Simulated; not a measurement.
**Structure optimisation: manganese, fcc**

Theory: DFT, revPBE, plane waves (420 eV) with PAW, scalar-relativistic. (PAW data from PBE, frozen cores regenerated.)

k-point mesh 15×15×15, Fermi-Dirac smearing 0.1 eV, no spin polarisation. Cell and atoms relax.

Starting structure:

```
Mn
1.0
     0.00000    1.80439    1.80439
     1.80439    0.00000    1.80439
     1.80439    1.80439    0.00000
Mn
1
Direct
  0.00000 0.00000 0.00000
```

Q: The pressure at the start is -16.7 GPa. By how much does the volume change?

A: From 11.75 to 10.91 Å³ per atom, -7.1 %. The final cell has a = 3.521 Å.

Q: How much energy does the relaxation gain?

A: 46.6 meV per atom.

Path of the relaxation (the plane waves are chosen anew near the end, which can shift the energy a little):

```csv
step,E − E(final) (meV/atom),V (Å³/atom),P (GPa),max force (eV/Å)
0,46.60,11.750,-16.68,0.000
1,2.39,11.103,-4.45,0.000
2,-0.34,10.885,0.65,0.000
3,-0.38,10.912,-0.02,0.000
4,0.00,10.912,0.02,0.000
```

Spin polarisation is off here; a magnetic state may lie lower.

The revPBE relaxation behind this took 2.8 s of wall time on 2 threads of Arm Neoverse V2. The command was `dft run input.yaml --threads 2 --pin off --max-ram 5120MiB --backend cpu --events-out ev --progress --plain --runs-dir out`. The host was shared, so the time is rough. The program was a development build.
